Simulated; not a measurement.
**MgZn3O4: relaxed-ion elastic tensor**

All numbers below come from an electronic-structure code, DFT PBE, scalar-relativistic, plane waves, PAW. Cutoff 420 eV, 8×8×4 k-points (Γ-centred), fixed occupations. No spin polarisation.

Relaxed structure:
```xyz
8
Lattice="3.2737 0.0000 0.0000 0.0000 3.2737 0.0000 0.0000 0.0000 9.1662" Properties=species:S:1:pos:R:3 pbc="T T T"
Mg    1.6369    1.6369    0.0000
Zn    0.0000    0.0000    6.8850
Zn    0.0000    0.0000    2.2812
Zn    1.6369    1.6369    4.5831
O     1.6369    0.0000    8.0426
O     0.0000    1.6369    1.1236
O     1.6369    0.0000    3.4334
O     0.0000    1.6369    5.7328
```

The cell was found from a structure generator's guess, not taken from experiment.

(1) Give the relaxed-ion elastic constants (GPa, Voigt order xx yy zz yz xz xy, on the Cartesian axes of the cell above).

(2) Is the crystal stable against homogeneous strain?

(3) And the moduli of a polycrystal (Hill averages)?

## Answers

(1)
C11 = 202.1, C12 = 64.5, C13 = 110.7, C22 = 202.1, C23 = 110.7, C33 = 148.8, C44 = 67.6, C55 = 67.6, C66 = 21.5 GPa; the others vanish.

(2) Yes: the least eigenvalue of the tensor is 21.5 GPa.

(3) B = 125 GPa, G = 42 GPa, E = 114 GPa, ν = 0.35.

Cost: the PBE elastic-constant run behind this (8 atoms in its input) needed 11 min of wall time on one thread of Intel Xeon 6975P-C (Granite Rapids), with a peak memory of 0.78 GiB. Launch command: `dft run input.yaml --threads 1 --pin off --max-ram 2560MiB --backend cpu --events-out ev --progress --plain --runs-dir out`. The host was shared, so the time is rough. The program was a development build.
